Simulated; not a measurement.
The elements of this relaxed trial crystal are hidden behind letters.

```
lattice vectors (Å)
   3.0112    0.0000    0.0000
   0.0000    3.0112    0.0000
   0.0000    0.0000    8.5199
fractional positions
X 0.0000 0.0000 0.0000
X 0.5000 0.5000 0.2401
X 0.0000 0.0000 0.5000
X 0.5000 0.5000 0.7599
Z 0.0000 0.0000 0.2517
Z 0.0000 0.0000 0.7483
Z 0.5000 0.5000 0.0000
Q 0.5000 0.5000 0.5000
```

Level of theory: DFT PBE, scalar-relativistic, plane waves, PAW. Cutoff 420 eV, Γ-centred 12×12×6 mesh (8-atom cell), Gaussian smearing of 0.10 eV, no spin polarisation.

- Space group: P4/mmm (No. 123)
- Conventional cell: a = 3.011 Å, c = 8.520 Å
- Volume per atom: 9.66 Å³
- Density: 5.36 g/cm³
- Energy over the elements: −1.88 eV/atom
- Gap on the 12×12×6 mesh of the 8-atom cell: 0 eV (a metal)

Energies are uncorrected and count from the elements' standard states at the same level.

Question: X is a d-block element of period 4, Z is a p-block element of period 2 and Q is a p-block element of period 2. Which elements are they?

Answer: X = Ti, Z = N, Q = O, so the formula is Ti4N3O. Density times volume gives a mean mass of 5.36 × 9.66/1.6605 = 31.2 u per atom, and this set has 31.2 u. Ti on a site of symmetry 4/mmm is surrounded by 6 N at 2.13–2.14 Å; N on a site of symmetry 4mm is surrounded by 6 Ti at 2.12–2.14 Å; O has 6 Ti at 2.13–2.21 Å; 3 more sites not described. Other sets within the hints have nearly the same mass, so mass alone doesn't settle it; this one was computed.

A structure relaxed within its symmetry needn't be a true minimum.

Wall time of the runs with 8 atoms in the input, where recorded: PBE single point, 22 s; PBE cell relaxation (2 runs), 1.9 min each. They ran on one thread of Arm Neoverse V2. Launch command: `dft run input.yaml --threads 1 --pin off --max-ram 2560MiB --backend cpu --events-out ev --progress --plain --runs-dir out`. This isn't a like-for-like benchmark. The hosts were shared, and the program was a development build.
